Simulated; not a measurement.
Crystal: SiC.

```
Si C
1.0
     0.00000    2.41751    2.41751
     2.41751    0.00000    2.41751
     2.41751    2.41751    0.00000
Si C
1 1
Direct
  0.00000 0.00000 0.00000
  0.50000 0.50000 0.50000
```

The cell was built by a generator and needn't be a form met in nature.

Base run:

* Program: an electronic-structure code
* Functional: PBEsol
* Potentials or basis: built-in PAW
* Cutoff: 420 eV (not typed: the program's choice for these potentials)
* k mesh: 10 × 10 × 10
* Occupations: fermi-dirac, width 0.05 eV
* Spin: no spin polarisation

Its results: band gap on the k mesh none (metal or under the smearing width); pressure -41.2 GPa.

Problem. The run is repeated on the same cell with these changes: functional from PBEsol to LDA. What comes out?

Solution. Band gap on the k mesh none (metal or under the smearing width); pressure -42.5 GPa.

LDA binds more tightly than PBEsol, so the same cell stands under less pressure.

Caveats: the pressure on the cell as given is tens of GPa; the PAW data sets come from PBE, with cores solved anew for the run's functional, which leaves a small shift of forces and pressure.

Wall times with 2 atoms in the input: LDA band structure, 0.85 s; PBEsol band structure, 0.86 s. They ran on 2 threads of Arm Neoverse V2. Each time covers all that its run computed. The hosts were shared with other jobs. The program was a development build.
